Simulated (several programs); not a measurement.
Many methods on one cell: ZrSSe (Janus 2H monolayer)

A free-standing Janus 2H monolayer of ZrSSe, relaxed with r2SCAN in the unnamed code, was computed with several methods. The sheet's in-plane cell has a = 3.643 Å, b = 3.643 Å (γ = 120.0°), and its outermost atoms lie 3.23 Å apart along the normal. Zr has 3 S at 2.58 Å and 3 Se at 2.72 Å; S has 3 Zr at 2.58 Å; Se has 3 Zr at 2.72 Å. Computed, not measured; no magnetism was allowed, and whether the structure is a known phase isn't checked.

```cif
data_structure
_symmetry_space_group_name_H-M 'P 1'
_symmetry_Int_Tables_number 1
_cell_length_a 3.6435
_cell_length_b 3.6435
_cell_length_c 31.1342
_cell_angle_alpha 90.000
_cell_angle_beta 90.000
_cell_angle_gamma 120.000
_cell_volume 357.93
loop_
_atom_site_label
_atom_site_type_symbol
_atom_site_fract_x
_atom_site_fract_y
_atom_site_fract_z
_atom_site_occupancy
Zr1 Zr 0.33333 0.66667 0.29157 1
S1 S 0.66667 0.33333 0.33970 1
Se1 Se 0.66667 0.33333 0.23595 1
```
The sheet repeats along a and b alone.

Gaps and times are for a single point on this cell. Times are rough, from shared hosts (Arm Neoverse V1), and each method has its own mesh and cell size. PM6 (MOPAC), PM7 (MOPAC), GFN1-xTB (tblite), GFN2-xTB (tblite) treat a cluster of cells at its zone centre, which samples few k points: where these miss a band edge, the gap comes out too large for that reason alone. Gaps from k meshes are read at a limited set of points (mesh, symmetry points, PBE's band edges), so each method's own least gap may be somewhat smaller. xTB and the PM methods were fitted mostly to molecules, and can miss a solid's gap by electronvolts. Minimal bases can be far off for gaps. Times of the plane-wave rungs are withheld (a dash), since they come from other jobs, hosts and meshes; the meshes of hybrids and Hartree-Fock don't converge their gaps to the digits shown. GLLB-SC's gap includes the derivative discontinuity. d marks a direct gap, i an indirect one (no mark: not told apart).

| method | kind | gap (eV) | atoms computed | processor time |
| --- | --- | --- | --- | --- |
| GFN1-xTB (tblite) | tight binding | 0.90 | cluster | – |
| GFN2-xTB (tblite) | tight binding | 0.76 | cluster | – |
| light PBE (260 eV, its own mesh) | light plane-wave | 0.88 i | 3 | 5.8 s |
| PM6 (MOPAC) | semi-empirical | 3.66 | cluster | – |
| PM7 (MOPAC) | semi-empirical | 3.89 | cluster | – |
| PBE/single zeta (GPAW) | small basis | 0.63 i | 3 | – |
| LDA | semilocal | 0.78 i | 3 | – |
| PBE | semilocal | 0.88 i | 3 | – |
| r2SCAN | semilocal | 1.19 i | 3 | – |
| GLLB-SC (GPAW) | model potential | 1.93 | 3 | – |
| PBE+SOC | semilocal | 0.83 i | 3 | – |
| HSE06 | hybrid | 1.66 i | 3 | – |
| PBE0 | hybrid | 2.36 i | 3 | – |
| r2SCANh | hybrid | 1.73 i | 3 | – |
| r2SCAN0 | hybrid | 2.58 i | 3 | – |

Against HSE06 (1.66 eV) the nearest gap at the points sampled is that of r2SCANh (+0.07 eV) and the farthest that of PM7 (MOPAC) (+2.22 eV). HSE06 is only a yardstick of convenience, and nearness to it can be luck.

Only the rows marked +SOC include spin-orbit coupling.
